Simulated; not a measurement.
## Phonon dispersion of BaFeO$_{3}$

All numbers below come from DFT PBE, scalar-relativistic, plane waves, PAW. Settings: 420 eV plane-wave cutoff, Γ-centred 10×10×10 mesh, Gaussian smearing of 0.20 eV. Collinear spin, site moments 0.0, 2.8, 0.2, 0.2, 0.2 μB. Phonons by linear response, acoustic sum rule imposed.

Equilibrium structure at this level:
```
CELL_PARAMETERS angstrom
3.94850 0.00000 0.00000
0.00000 3.94850 0.00000
0.00000 0.00000 3.94850
ATOMIC_POSITIONS crystal
Ba 0.00000 0.00000 0.00000
Fe 0.50000 0.50000 0.50000
O 0.00000 0.50000 0.50000
O 0.50000 0.00000 0.50000
O 0.50000 0.50000 0.00000
```

The cell has the cubic perovskite type, in a space group that the Crystallography Open Database lists for this formula; it was reached from a generator's guess. In a metal, frequencies and elastic constants depend on the k mesh and the smearing, soft modes and shear constants most. Some empty bands missed the eigensolver's threshold. Spin–orbit coupling is left out, which matters for heavy elements. The q mesh is coarse, so values between its points are rough.

Force constants from linear response on a 2×2×2 q mesh.

Problem. Is the structure dynamically stable on the q mesh?

Solution. No: at q = (-0.500, -0.500, -0.500) a mode is imaginary, 76i cm⁻¹.

Problem. Give the frequencies (cm⁻¹) at the zone-boundary points of high symmetry (interpolated where a point lies off the q mesh).

Solution.
```csv
point,q,frequencies
X,0.000 0.500 0.000,84 84 106 106 141 217 217 240 298 316 316 332 401 401 436
M,0.500 0.500 0.000,60 97 108 111 111 226 272 272 321 332 332 366 366 366 430
R,0.500 0.500 0.500,76i 76i 133 133 133 208 208 208 318 318 318 378 386 386 386
```

Run time: the PBE phonon run behind this took 29 min of wall time on one thread of Intel Xeon 6975P-C (Granite Rapids), with a peak memory of 1.9 GiB. Launch command: `dft run input.yaml --threads 1 --pin off --max-ram 2560MiB --backend cpu --events-out ev --progress --plain --runs-dir out`. The host was shared, so the time is rough. The program was a development build.
